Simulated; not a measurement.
Level of theory: DFT PBE, scalar-relativistic, plane waves, PAW. Settings: cutoff 420 eV, Γ-centred meshes spaced at most about 0.3 Å⁻¹, and about 0.25 Å⁻¹ or finer for metals (2π included), Gaussian smearing. No spin polarisation.

All energies are static (0 K, no zero-point motion).

Two relaxed structures of Sc2Si2Se:

A.

```
CELL_PARAMETERS angstrom
3.45892 0.00000 0.00000
-1.72946 2.99551 0.00000
0.00000 0.00000 9.78091
ATOMIC_POSITIONS crystal
Sc 0.33333 0.66667 0.81658
Sc 0.33333 0.66667 0.18342
Si 0.00000 0.00000 0.38061
Si 0.00000 0.00000 0.61939
Se 0.66667 0.33333 0.00000
```

B.

```
CELL_PARAMETERS angstrom
-1.77147 1.77147 7.42144
1.77147 -1.77147 7.42144
1.77147 1.77147 -7.42144
ATOMIC_POSITIONS crystal
Sc 0.39320 0.39320 0.00000
Sc 0.60680 0.60680 0.00000
Si 0.75000 0.25000 0.50000
Si 0.25000 0.75000 0.50000
Se 0.00000 0.00000 0.00000
```

Task: Which would you expect to be lower, and how large is the difference?

Result: B is lower, by 282 meV/atom. A has space group P-6m2 (No. 187), 20.3 Å³/atom and no gap on its mesh; B has space group I4/mmm (No. 139), 18.6 Å³/atom and no gap. Counting Se or Si atoms around Sc (for each partner element, those within 1.25 times its shortest distance or 1.15 times the sum of covalent radii, where it is the nearest in units of that sum or under 1.3), A has Sc 6 and B has Sc 8. A holds Si–Si pairs (shortest 2.34 Å); B holds Si–Si nets (shortest 2.51 Å). The denser one is the lower, and pressure would at first widen the difference. In A, Sc has 3 Se at 2.68 Å and 3 Si at 2.78 Å; Si has 1 Si at 2.34 Å and 3 Sc at 2.78 Å; Se is surrounded by 6 Sc at 2.68 Å. In B, Sc is surrounded by 4 Si at 2.77 Å, 4 Se at 2.96 Å, 1 Sc at 3.17 Å and 4 Sc at 3.54 Å; Si is surrounded by 4 Si at 2.51 Å and 4 Sc at 2.77 Å; Se is surrounded by 8 Sc at 2.96 Å. Both come from invented guesses. The lowest form computed isn't among them: it has space group P-3m1 (No. 164), 19.2 Å³/atom and lies 130 meV/atom below the best shown.

Cells relaxed within their symmetry can be saddle points. Some candidate types were left out of the draw beforehand, so a known form may be missing.
